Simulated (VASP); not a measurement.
AlIn3N2:

```
CELL_PARAMETERS angstrom
4.01694 0.00000 0.00000
-2.00847 3.47877 0.00000
0.00000 0.00000 9.73579
ATOMIC_POSITIONS crystal
Al 0.33333 0.66667 0.66284
In 0.00000 0.00000 0.25061
In 0.66667 0.33333 0.59399
In 0.33333 0.66667 0.90753
N 0.00000 0.00000 0.99672
N 0.66667 0.33333 0.33830
```

The cell was built by a generator and needn't be a form met in nature.

- Program: VASP 6.6.1
- Task: relaxation of cell and atoms
- Functional: PBE
- Potentials or basis: VASP PAW PBE potentials, release 64 (Al, In_d, N)
- Cutoff: 520 eV
- k mesh: 4 × 4 × 2
- Occupations: gaussian, width 0.15 eV
- Spin: no spin polarisation

At the start: pressure -2.5 GPa; volume 22.67 Å³/atom.

Task: How do energy, volume and symmetry change on relaxing?

Result: Over 23 steps the energy falls by 669.1 meV/atom and the volume is 19.28 Å³/atom (-15.0 %); space group P3m1 (No. 156, to 0.05 Å).

Step by step:
| step | energy change (eV) | largest force (eV/Å) | pressure (GPa) | volume (Å³) |
| --- | --- | --- | --- | --- |
| 1 | 0.0000 | 4.2676 | -2.48 | 136.05 |
| 2 | -1.3089 | 3.4212 | -1.54 | 129.24 |
| 3 | -1.8823 | 2.9664 | 4.37 | 119.39 |
| 4 | -1.9207 | 2.7692 | 2.48 | 121.58 |
| 5 | -2.8076 | 1.8097 | -1.53 | 124.46 |
| 6 | -3.0709 | 1.9810 | -3.04 | 126.84 |
| 7 | -3.6400 | 0.9641 | -2.74 | 123.29 |
| 8 | -3.6769 | 0.9044 | -2.52 | 122.32 |
| 9 | -3.6785 | 0.8788 | -2.35 | 122.10 |
| 10 | -3.8251 | 0.7717 | 2.46 | 118.35 |
| 11 | -3.8333 | 0.7674 | 0.14 | 117.98 |
| 12 | -3.8500 | 0.8026 | 0.80 | 117.24 |
| 13 | -3.8717 | 0.8520 | 2.87 | 115.76 |
| 14 | -3.9554 | 0.5970 | -0.13 | 117.07 |
| 15 | -3.9772 | 0.5185 | -1.42 | 118.25 |
| 16 | -3.9773 | 0.4411 | -1.00 | 118.06 |
| 17 | -4.0060 | 0.1951 | -0.74 | 117.01 |
| 18 | -4.0115 | 0.1758 | -0.56 | 116.28 |
| 19 | -4.0133 | 0.0963 | 0.66 | 115.24 |
| 20 | -4.0134 | 0.1171 | 0.09 | 115.61 |
| 21 | -4.0135 | 0.0931 | 0.30 | 115.51 |
| 22 | -4.0135 | 0.0986 | 0.26 | 115.55 |
| 23 | -4.0146 | 0.0567 | 0.06 | 115.66 |

Final structure:
```
Al In N
1.0
     3.56677    0.00000    0.00000
    -1.78338    3.08891    0.00000
     0.00000    0.00000   10.49821
Al In N
1 3 2
Direct
  0.33333 0.66667 0.69486
  0.00000 0.00000 0.23911
  0.66667 0.33333 0.51582
  0.33333 0.66667 0.95688
  0.00000 0.00000 0.03267
  0.66667 0.33333 0.31065
```

Caveat: the k mesh is coarse (spacing up to 0.45 Å⁻¹), so the values aren't converged.

Time and hardware: the PBE cell relaxation behind this (6 atoms in its input) needed 2.5 min of wall time on one MPI rank of Intel Xeon 6975P-C (Granite Rapids). Command: `mpirun -np 1 vasp_std > vasp.out`. The host was shared with other jobs, which can slow a run.
